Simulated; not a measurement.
# V/MgO/Au: conductance against the thickness of the layer, part 2 of 7

Wanted: T(E), the conductance and its decay constant for V/MgO/Au. The lower electrode is V bcc(001), the upper one Au fcc(001); the barrier is MgO rock salt(001) (non-polar). In the first transport cell, after relaxation, the nearest pair of electrode and barrier is V–O at 2.01 Å, along the normal, at the lower face and Au–Mg at 3.04 Å, along the normal, at the upper one. All share a net of side 3.005 Å, which strains the lower electrode by +0.8 %, the upper one by +2.2 % and the barrier by +0.0 %, against typed lattice constants near PBE's. The first steps treat the bulk electrodes alone.

PBE DFT, plane waves, PAW files (the session's first sound run).

So far: Set-up; Layer spacing of the electrode, electrode V bcc(001), k-mesh 12×12×11.

## 3. The strained electrode, electrode Au fcc(001), k-mesh 12×12×8

System of this step: Au. The structure is tetragonal, space group I4/mmm (No. 139). Conventional cell: a = 3.005 Å, b = 3.005 Å, c = 4.097 Å, α = 90.00°, β = 90.00°, γ = 90.00°. Au has 12 Au at 2.95 to 3.00 Å nearest.

The electrode is held to the junction's net and relaxed along the normal; its spacing is used for the ideal lead layers.

File input.yaml:

```yaml
crystal:
  lattice:
    - [3.005, 0.0, 0.0]
    - [0.0, 3.005, 0.0]
    - [0.0, 0.0, 4.0972017715]
  atoms:
    - { symbol: Au, position: [0.0, 0.0, 0.0] }
    - { symbol: Au, position: [0.5, 0.5, 0.5] }
kpoints:
  mp_grid: { grid: [12, 12, 8] }
scf:
  occupations: { method: fermi_dirac, width: 0.1 }
  max_iter: 150
hamiltonian:
  xc: pbe
relax:
  f_tol: 0.01
  max_steps: 40
  cell: { fix: [a, b, angles] }
```

Run with:

```sh
$ dft run input.yaml --threads 4 --pin off --max-ram 12288MiB --backend cpu --events-out ev --progress --plain --runs-dir out
```

Numbers of over 12 decimals in the logs are rounded to 6 here.

The program printed:

```text
[...]
Crystal: 2 atoms, lattice volume = 36.998 Å³
Basis set: ecut = 420 eV, 709 PW (Γ), exchange–correlation on 48×48×60 points (8 copies of the dense FFT grid, shifted against one another)
Bands: 23, of which v1, the nominal top of the filled ones, is band 19 counted from 1 (18 counted from 0)
Symmetry: 32 space group operations
[...]
k-points: 140 of 1152
[...]
SCF iter   1: F=—  HF=-26298.651205 eV  |F-HF|=—  |Δ(HF+E_count)|=         —  Δρ=1.51e-3  dr2=1.46e-4  ethr=1.77e-3  ⟨swp⟩=4.7  Hψ=11919  notcnv=0
[...]
SCF iter   6: F=-26298.652631 eV  HF=-26298.652631 eV  |F-HF|=2.22e-10  |Δ(HF+E_count)|=   4.21e-9  Δρ=8.88e-7  dr2=1.09e-10  ethr=2.26e-11  ⟨swp⟩=2.0  Hψ=9626  notcnv=0
SCF 1 converged in 6 iterations: F = -26298.652631 eV  dr2 = 1.09e-10
[...]
relax step   1: F+E_penalty+E_count = -26298.65263128 eV  Δ(F+E_penalty+E_count) = +0.000e0 eV  max|allowed force component| = 8.342e-29 eV/Å  Δτ_max = 0.0000 Å  P = -3.672 GPa  Ω = 36.998 Å³  fix = [a, b, alpha, beta, gamma]  reactions: a -3.623, b -3.623 GPa  (6 SCF iters, dr2 threshold 1.00e-7 eV, accepted)
Crystal: 2 atoms, lattice volume = 35.606 Å³
Basis set: ecut = 420 eV, 669 PW (Γ), exchange–correlation on 48×48×60 points (8 copies of the dense FFT grid, shifted against one another)
[...]
SCF iter   5: F=-26298.661306 eV  HF=-26298.661306 eV  |F-HF|=2.61e-8  |Δ(HF+E_count)|=   5.39e-7  Δρ=1.70e-5  dr2=9.99e-8  ethr=5.26e-10  ⟨swp⟩=4.0  Hψ=10744  notcnv=0
SCF 2 converged in 5 iterations: F = -26298.661306 eV  dr2 = 9.99e-8
relax step   2: F+E_penalty+E_count = -26298.66130574 eV  Δ(F+E_penalty+E_count) = -8.674e-3 eV  max|allowed force component| = 1.335e-28 eV/Å  Δτ_max = 0.0000 Å  P = +1.473 GPa  Ω = 35.606 Å³  energy of the carried Pulay correction = +4.483e-4 eV  fix = [a, b, alpha, beta, gamma]  reactions: a +1.137, b +1.137 GPa  (5 SCF iters, dr2 threshold 2.00e-7 eV, accepted)
Crystal: 2 atoms, lattice volume = 36.111 Å³
Basis set: ecut = 420 eV, 693 PW (Γ), exchange–correlation on 48×48×60 points (8 copies of the dense FFT grid, shifted against one another)
[...]
SCF iter   4: F=-26298.664181 eV  HF=-26298.664181 eV  |F-HF|=6.46e-8  |Δ(HF+E_count)|=   8.59e-7  Δρ=2.57e-5  dr2=1.24e-7  ethr=5.26e-10  ⟨swp⟩=3.0  Hψ=13449  notcnv=0
SCF 3 converged in 4 iterations: F = -26298.664181 eV  dr2 = 1.24e-7
relax step   3: F+E_penalty+E_count = -26298.66418108 eV  Δ(F+E_penalty+E_count) = -2.875e-3 eV  max|allowed force component| = 2.800e-29 eV/Å  Δτ_max = 0.0000 Å  P = -0.565 GPa  Ω = 36.111 Å³  energy of the carried Pulay correction = +2.837e-4 eV  fix = [a, b, alpha, beta, gamma]  reactions: a -0.754, b -0.754 GPa  (4 SCF iters, dr2 threshold 2.00e-7 eV, accepted)
[...]
relax step   4: F+E_penalty+E_count = -26298.66421862 eV  Δ(F+E_penalty+E_count) = -3.754e-5 eV  max|allowed force component| = 2.682e-29 eV/Å  Δτ_max = 0.0000 Å  P = -0.407 GPa  Ω = 36.070 Å³  energy of the carried Pulay correction = +2.970e-4 eV  fix = [a, b, alpha, beta, gamma]  reactions: a -0.608, b -0.608 GPa  (3 SCF iters, dr2 threshold 8.62e-8 eV, accepted)
Basis set: ecut = 420 eV, 693 PW (Γ), exchange–correlation on 48×48×54 points (8 copies of the dense FFT grid, shifted against one another)
[...]
SCF iter   5: F=-26298.663899 eV  HF=-26298.663899 eV  |F-HF|=1.46e-11  |Δ(HF+E_count)|=  3.27e-11  Δρ=9.22e-8  dr2=2.60e-12  ethr=1.00e-12  ⟨swp⟩=5.0  Hψ=13288  notcnv=0
SCF 5 converged in 5 iterations: F = -26298.663899 eV  dr2 = 2.60e-12
relax step   5: F+E_penalty+E_count = -26298.66389859 eV  Δ(F+E_penalty+E_count) = +3.200e-4 eV  max|allowed force component| = 3.471e-29 eV/Å  Δτ_max = 0.0000 Å  P = -0.403 GPa  Ω = 36.070 Å³  fix = [a, b, alpha, beta, gamma]  reactions: a -0.605, b -0.605 GPa  stress off target by 6.67e-4 GPa on what of the cell is left free  SCF on the basis re-selected at this cell (its energy is not comparable with the rows above)  (5 SCF iters)
basis re-selected at this cell: Δ(F+E_penalty+E_count) = +3.200e-4 eV, ΔP = +0.004 GPa vs the last step (what re-selecting the basis moved, of the pressure what is left beyond the Pulay correction that the steps carried, after the strain that the cell walked since its last selection, with what the two solves' SCF thresholds leave and, on support functions, any second-order correction that the steps lacked; it is no measure of the basis error at this ecutwfc). The dense FFT grid was sized anew with the basis: this SCF ran on 24×24×27 points, the steps before it on 24×24×30, so part of this shift can come from that change (see relax.cell in the input reference). [rest of the remark cut]
SCF converged after 5 iterations
Free energy (F): -26298.663899 eV
[...]
Internal energy: -26298.648380 eV  (E = F + TS)
E sigma→0 (E₀):  -26298.656139 eV
Entropy (-TS):   -0.015519 eV (-7.759 meV/atom)
Fermi energy:    19.119867 eV
[...]
--- Stress (GPa, compression-positive) ---
       -0.604556       0.000000      -0.000000
        0.000000      -0.604556       0.000000
       -0.000000       0.000000       0.000667
  P = ⅓ Tr σ = -0.4028 GPa (-4.028 kbar)
--- Relaxed structure (4 steps of the walk, 4 accepted, 1 SCFs on fresh bases) ---
[...]
cell:  # Å, volume = 36.0702 Å³
    - [3.005, 0, 0]
    - [0, 3.005, 0]
    - [0, 0, 3.994472]
  atoms:
    - { symbol: Au, position: [0.0, 0.0, 0.0] }
    - { symbol: Au, position: [0.500000, 0.500000, 0.500000] }
```

Elapsed: 5.1 s, on 4 threads of Arm Neoverse V2, shared host; peak memory 0.41 GiB; 19 s of CPU time.

The steps of the relaxation:

```
step  energy less that of the first step (eV)  largest force component (eV/Å)  pressure (GPa)  volume (Å³)
   1                                   0.0000                          0.0000           -3.67        37.00
   2                                  -0.0087                          0.0000            1.47        35.61
   3                                  -0.0115                          0.0000           -0.56        36.11
   4                                  -0.0116                          0.0000           -0.41        36.07
  5*                                  -0.0113                          0.0000           -0.40        36.07
```

Relaxation steps marked * repeat the geometry before them on a plane-wave basis chosen anew for their cell, so energy and pressure can jump there.

Forces are held to the 32 operations that the run works with; a distortion that breaks them can't arise in this run.

```
conventional cell, symmetrised  before  after  change
                         a (Å)   3.005  3.005  +0.0 %
                         b (Å)   3.005  3.005  +0.0 %
                         c (Å)   4.097  3.994  -2.5 %
              volume (Å³/atom)   18.50  18.04  -2.5 %
```

Final coordinates:

```xyz
2
Lattice="3.0050 0.0000 0.0000 0.0000 3.0050 0.0000 0.0000 0.0000 3.9945" Properties=species:S:1:pos:R:3 pbc="T T T"
Au    0.0000    0.0000    0.0000
Au    1.5025    1.5025    1.9972
```

This step gave:

| Quantity | Value |
| --- | --- |
| free energy | -26298.6639 eV |
| Fermi energy | 19.12 eV |
| pressure | -0.4028 GPa |

## 4. Relaxing the interfaces

System of this step: V/MgO/Au. The cell holds 16 atoms: 4 V, 4 O, 4 Mg and 4 Au. Cell: a = 3.005 Å, b = 3.005 Å, c = 38.025 Å, α = 90.0°, β = 90.0°, γ = 90.0°. Vacuum lies along c.

The starting distances are typed guesses, too rough for a quantity that is exponential in distance. A short slab in vacuum serves: only the barrier and the layers next to it are taken over, and later cells can add or drop layers in the barrier's middle. The dipole correction removes the field that unlike faces would set up across the vacuum.

File input.yaml:

```yaml
crystal:
  lattice:
    - [3.005, 0.0, 0.0]
    - [0.0, 3.005, 0.0]
    - [0.0, 0.0, 38.0248553146]
  atoms:
    - { symbol: V, position: [0.5, 0.5, 0.2103887032] }
    - { symbol: V, position: [0.0, 0.0, 0.2493434866] }
    - { symbol: V, position: [0.5, 0.5, 0.2882982699] }
    - { symbol: V, position: [0.0, 0.0, 0.3272530532] }
    - { symbol: O, position: [0.0, 0.0, 0.3861618901] }
    - { symbol: Mg, position: [0.5, 0.5, 0.3861618901] }
    - { symbol: O, position: [0.5, 0.5, 0.4420490426] }
    - { symbol: Mg, position: [0.0, 0.0, 0.4420490426] }
    - { symbol: O, position: [0.0, 0.0, 0.497936195] }
    - { symbol: Mg, position: [0.5, 0.5, 0.497936195] }
    - { symbol: O, position: [0.5, 0.5, 0.5538233475] }
    - { symbol: Mg, position: [0.0, 0.0, 0.5538233475] }
    - { symbol: Au, position: [0.0, 0.0, 0.6279853654] }
    - { symbol: Au, position: [0.5, 0.5, 0.6818606758] }
    - { symbol: Au, position: [0.0, 0.0, 0.7357359863] }
    - { symbol: Au, position: [0.5, 0.5, 0.7896112968] }
kpoints:
  mp_grid: { grid: [8, 8, 1] }
scf:
  occupations: { method: fermi_dirac, width: 0.1 }
  max_iter: 150
hamiltonian:
  xc: pbe
efield:
  axis: 3
  dipole_correction: true
relax:
  f_tol: 0.04
  max_steps: 60
output:
  forces: true
```

The program printed:

```text
[...]
Crystal: 16 atoms, lattice volume = 343.365 Å³
Basis set: ecut = 420 eV, 6559 PW (Γ), exchange–correlation on 48×48×512 points (8 copies of the dense FFT grid, shifted against one another)
Bands: 116, of which v1, the nominal top of the filled ones, is band 96 counted from 1 (95 counted from 0)
Symmetry: 8 space group operations
[...]
k-points: 15 of 64
[...]
SCF iter   1: F=—  HF=-74219.656811 eV  |F-HF|=—  |Δ(HF+E_count)|=         —  Δρ=7.89e-3  dr2=4.81e0  ethr=1.77e-3  p=-0.029 e·Å  D=-1.52e-2 V/Å  ΔV_dip=0.58 eV  dr2_dipole=5.89e0  V_vac-E_F(+/−)=4.56/3.99 eV  ⟨swp⟩=7.8  Hψ=6775  notcnv=0  defer=6
efield: sawtooth ramp at fractional position 0.9500 (placed from the atoms, in the widest stretch of the axis that holds none; the zero of the levels goes with the place), width 0.1000; the density the first Hamiltonian is built on has a dipole p = -0.029 e·Å; the dipole correction subtracts the counter field D = -1.52e-2 V/Å, which shifts the + side's vacuum level by +0.58 eV against the − side's; the planar-averaged density in the ramp window peaks in size at 1.7e-4 e/Å³
[...]
SCF iter   2: F=—  HF=-74219.602523 eV  |F-HF|=—  |Δ(HF+E_count)|=   5.43e-2  Δρ=4.22e-3  dr2=2.68e-1  ethr=1.77e-3  p=-0.058 e·Å  D=-3.06e-2 V/Å  ΔV_dip=1.16 eV  dr2_dipole=5.14e-2  V_vac-E_F(+/−)=4.96/3.80 eV  ⟨swp⟩=2.0  Hψ=2215  notcnv=0  defer=29
[...]
SCF iter   7: F=-74219.583522 eV  HF=-74219.583540 eV  |F-HF|=1.85e-5  |Δ(HF+E_count)|=   1.07e-5  Δρ=4.94e-5  dr2=2.54e-5  ethr=2.08e-8  p=-0.058 e·Å  D=-3.06e-2 V/Å  ΔV_dip=1.16 eV  dr2_dipole=3.48e-6  V_vac-E_F(+/−)=5.00/3.84 eV  ⟨swp⟩=4.9  Hψ=5415  notcnv=0
WARN: efield: at this solve's end the planar-averaged density reaches 1.47e-5 e/Å³ inside the ramp window [0.9237, 0.0763] (bound 1e-5 e/Å³), and -7.39e-6 e/Å³ on another of its planes; the window's nearer edge stands 5.10 Å from this solve's nearest atom along the axis. Its work functions, free energy, forces, stress, dipole, levels and responses can be off, and this figure does not tell by how much. A short vacuum, a low `basis.ecutwfc` or `basis.ecutrho_ratio` and negative occupations (`scf.occupations.method`) can put density there. See the manual's quickstart, § The vacuum guard
SCF 1 converged in 7 iterations: F = -74219.583522 eV  dr2 = 2.54e-5
[...]
relax step   1: F+E_penalty+E_count = -74219.58352170 eV  Δ(F+E_penalty+E_count) = +0.000e0 eV  max|allowed force component| = 7.616e-1 eV/Å  Δτ_max = 0.0000 Å  (7 SCF iters, dr2 threshold 4.00e-5 eV, accepted)
[...]
SCF iter   1: F=—  HF=-74220.116676 eV  |F-HF|=—  |Δ(HF+E_count)|=         —  Δρ=2.48e-2  dr2=1.98e1  ethr=3.10e-3  p=-0.058 e·Å  D=-3.06e-2 V/Å  ΔV_dip=1.16 eV  dr2_dipole=6.78e-2  V_vac-E_F(+/−)=5.09/3.93 eV  ⟨swp⟩=4.9  Hψ=4561  notcnv=0  defer=19
efield: sawtooth ramp at fractional position 0.9500 (handed on by an earlier solve), width 0.1000; the density the first Hamiltonian is built on has a dipole p = -0.058 e·Å; the dipole correction subtracts the counter field D = -3.06e-2 V/Å, which shifts the + side's vacuum level by +1.16 eV against the − side's; the planar-averaged density in the ramp window peaks in size at 1.5e-5 e/Å³
[...]
SCF iter   2: F=—  HF=-74219.913005 eV  |F-HF|=—  |Δ(HF+E_count)|=   2.04e-1  Δρ=1.26e-2  dr2=1.19e0  ethr=3.10e-3  p=-0.091 e·Å  D=-4.82e-2 V/Å  ΔV_dip=1.83 eV  dr2_dipole=5.06e-1  V_vac-E_F(+/−)=5.16/3.33 eV  ⟨swp⟩=2.0  Hψ=2214  notcnv=0  defer=35
[...]
SCF iter   8: F=-74219.829703 eV  HF=-74219.829720 eV  |F-HF|=1.69e-5  |Δ(HF+E_count)|=   6.08e-7  Δρ=6.04e-5  dr2=2.61e-5  ethr=1.89e-8  p=-0.059 e·Å  D=-3.13e-2 V/Å  ΔV_dip=1.19 eV  dr2_dipole=1.63e-6  V_vac-E_F(+/−)=4.97/3.78 eV  ⟨swp⟩=5.1  Hψ=5463  notcnv=0
[...]
SCF 2 converged in 8 iterations: F = -74219.829703 eV  dr2 = 2.61e-5
relax step   2: F+E_penalty+E_count = -74219.82970307 eV  Δ(F+E_penalty+E_count) = -2.462e-1 eV  max|allowed force component| = 7.515e-1 eV/Å  Δτ_max = 0.1953 Å  (8 SCF iters, dr2 threshold 3.63e-5 eV, accepted)
SCF iter   1: F=—  HF=-74220.181557 eV  |F-HF|=—  |Δ(HF+E_count)|=         —  Δρ=1.94e-2  dr2=1.00e1  ethr=3.10e-3  p=-0.059 e·Å  D=-3.13e-2 V/Å  ΔV_dip=1.19 eV  dr2_dipole=1.54e-2  V_vac-E_F(+/−)=5.05/3.86 eV  ⟨swp⟩=4.4  Hψ=4704  notcnv=0  defer=23
[...]
SCF iter   8: F=-74219.954178 eV  HF=-74219.954185 eV  |F-HF|=6.56e-6  |Δ(HF+E_count)|=   8.60e-6  Δρ=3.45e-5  dr2=1.18e-5  ethr=1.84e-8  p=-0.060 e·Å  D=-3.17e-2 V/Å  ΔV_dip=1.21 eV  dr2_dipole=9.40e-7  V_vac-E_F(+/−)=4.96/3.75 eV  ⟨swp⟩=5.1  Hψ=5416  notcnv=0
SCF 3 converged in 8 iterations: F = -74219.954178 eV  dr2 = 1.18e-5
relax step   3: F+E_penalty+E_count = -74219.95417830 eV  Δ(F+E_penalty+E_count) = -1.245e-1 eV  max|allowed force component| = 3.018e-1 eV/Å  Δτ_max = 0.1426 Å  (8 SCF iters, dr2 threshold 3.53e-5 eV, accepted)
[...]
relax step   4: F+E_penalty+E_count = -74219.98601365 eV  Δ(F+E_penalty+E_count) = -3.184e-2 eV  max|allowed force component| = 3.575e-1 eV/Å  Δτ_max = 0.0860 Å  (6 SCF iters, dr2 threshold 1.47e-5 eV, accepted)
[...]
relax step   5: F+E_penalty+E_count = -74219.99860500 eV  Δ(F+E_penalty+E_count) = -1.259e-2 eV  max|allowed force component| = 2.095e-1 eV/Å  Δτ_max = 0.0650 Å  (7 SCF iters, dr2 threshold 2.06e-5 eV, accepted)
[...]
relax step   6: F+E_penalty+E_count = -74220.00087532 eV  Δ(F+E_penalty+E_count) = -2.270e-3 eV  max|allowed force component| = 7.145e-2 eV/Å  Δτ_max = 0.0191 Å  (6 SCF iters, dr2 threshold 1.51e-5 eV, accepted)
SCF iter   1: F=—  HF=-74220.001648 eV  |F-HF|=—  |Δ(HF+E_count)|=         —  Δρ=7.35e-4  dr2=6.57e-3  ethr=2.04e-4  p=-0.061 e·Å  D=-3.19e-2 V/Å  ΔV_dip=1.21 eV  dr2_dipole=1.53e-3  V_vac-E_F(+/−)=4.98/3.77 eV  ⟨swp⟩=2.9  Hψ=2959  notcnv=0  defer=33
[...]
SCF iter   7: F=-74220.001353 eV  HF=-74220.001353 eV  |F-HF|=5.78e-9  |Δ(HF+E_count)|=   1.62e-7  Δρ=3.47e-6  dr2=4.67e-8  ethr=5.21e-11  p=-0.061 e·Å  D=-3.19e-2 V/Å  ΔV_dip=1.21 eV  dr2_dipole=5.42e-10  V_vac-E_F(+/−)=4.98/3.76 eV  ⟨swp⟩=5.3  Hψ=5816  notcnv=0
SCF 7 converged in 7 iterations: F = -74220.001353 eV  dr2 = 4.67e-8
relax step   7: F+E_penalty+E_count = -74220.00135266 eV  Δ(F+E_penalty+E_count) = -4.773e-4 eV  max|allowed force component| = 2.150e-2 eV/Å  Δτ_max = 0.0154 Å  (7 SCF iters, accepted)
SCF converged after 7 iterations
Free energy (F): -74220.001353 eV
[...]
Internal energy: -74219.727220 eV  (E = F + TS)
E sigma→0 (E₀):  -74219.864286 eV
Entropy (-TS):   -0.274133 eV (-17.133 meV/atom)
Fermi energy:    7.273090 eV
Dipole field:    D = -0.031958 V/Å  (p = -0.060642 e·Å, saw-weighted, corrected)
Work function:   Φ+ = 4.9782 eV   Φ− = 3.7630 eV
Levels:          The Fermi level and band energies are counted from a zero that moves with the ramp; work functions are not
[...]
--- Forces (eV/Å), atoms counted from 1 ---
  atom   1  V      0.00000000     0.00000000     0.00043058
  atom   2  V      0.00000000     0.00000000    -0.00192502
  atom   3  V      0.00000000     0.00000000    -0.00288358
  atom   4  V      0.00000000     0.00000000    -0.00019537
  atom   5  O     -0.00000000     0.00000000    -0.00497956
  atom   6  Mg     0.00000000     0.00000000     0.00832307
  atom   7  O     -0.00000000     0.00000000    -0.00112854
  atom   8  Mg     0.00000000     0.00000000     0.00121821
  atom   9  O     -0.00000000     0.00000000     0.00036774
  atom  10  Mg    -0.00000000     0.00000000    -0.00691254
  atom  11  O      0.00000000     0.00000000     0.02150267
  atom  12  Mg     0.00000000     0.00000000    -0.00005164
  atom  13  Au    -0.00000000     0.00000000    -0.01847598
  atom  14  Au     0.00000000     0.00000000     0.00308417
  atom  15  Au    -0.00000000     0.00000000     0.00136090
  atom  16  Au     0.00000000     0.00000000     0.00027741
  max |Σ_I F_I| component: 1.25e-5 eV/Å
--- Relaxed structure (7 steps of the walk, 7 accepted, 0 SCFs on fresh bases) ---
  F+E_penalty+E_count = -74220.00135266 eV   max|allowed force component| = 2.150e-2 eV/Å
  atoms:
    - { symbol: V, position: [0.5, 0.5, 0.215714] }
    - { symbol: V, position: [0, 0.0, 0.250659] }
    - { symbol: V, position: [0.5, 0.5, 0.291172] }
    - { symbol: V, position: [0, 0.0, 0.326654] }
    - { symbol: O, position: [0, 0.0, 0.379613] }
    - { symbol: Mg, position: [0.5, 0.5, 0.381854] }
    - { symbol: O, position: [0.5, 0.5, 0.435649] }
    - { symbol: Mg, position: [0, 0.0, 0.439870] }
    - { symbol: O, position: [0, 0.0, 0.493234] }
    - { symbol: Mg, position: [0.5, 0.5, 0.497138] }
    - { symbol: O, position: [0.5, 0.5, 0.550596] }
    - { symbol: Mg, position: [0, 0.0, 0.554985] }
    - { symbol: Au, position: [0, 0.0, 0.635046] }
    - { symbol: Au, position: [0.5, 0.5, 0.687298] }
    - { symbol: Au, position: [0, 0.0, 0.739723] }
    - { symbol: Au, position: [0.5, 0.5, 0.791214] }
```

Run time: 82 s. Hardware: 4 threads; peak memory 1.3 GiB; 5.4 min of CPU time.

Step by step:

```
step  energy less that of the first step (eV)  largest force component (eV/Å)
   1                                   0.0000                          0.7616
   2                                  -0.2462                          0.7515
   3                                  -0.3707                          0.3018
   4                                  -0.4025                          0.3575
   5                                  -0.4151                          0.2095
   6                                  -0.4174                          0.0714
   7                                  -0.4178                          0.0215
```

The run keeps the 8 symmetry operations that it works with, so distortions that break them were not tested.

The atoms that moved most (Å):

```
atom     dx     dy      dz  length
Au13  0.000  0.000   0.268   0.268
  O5  0.000  0.000  -0.249   0.249
  O7  0.000  0.000  -0.243   0.243
Au14  0.000  0.000   0.207   0.207
  V1  0.000  0.000   0.203   0.203
  O9  0.000  0.000  -0.179   0.179
 Mg6  0.000  0.000  -0.164   0.164
Au15  0.000  0.000   0.152   0.152
```

This step gave:

* free energy: -74220.0014 eV
* Fermi energy: 7.273 eV

The largest force component on a free atom ends at 0.022 eV/Å. At one or more of this run's solves the program warned of density in the dipole ramp over its bound, where dipole, forces and levels can be off.

[end of part 2 of 7]

[Logs are printed without paths, hosts, clocks, repeated set-up lines and the standing remarks that a program may print on its own settings, such as how far it seeks lower states.]

[Hosts, paths, dates, database ids (printed as entryN), source tags and the programs' standing remarks are cut or masked in the printed files.]
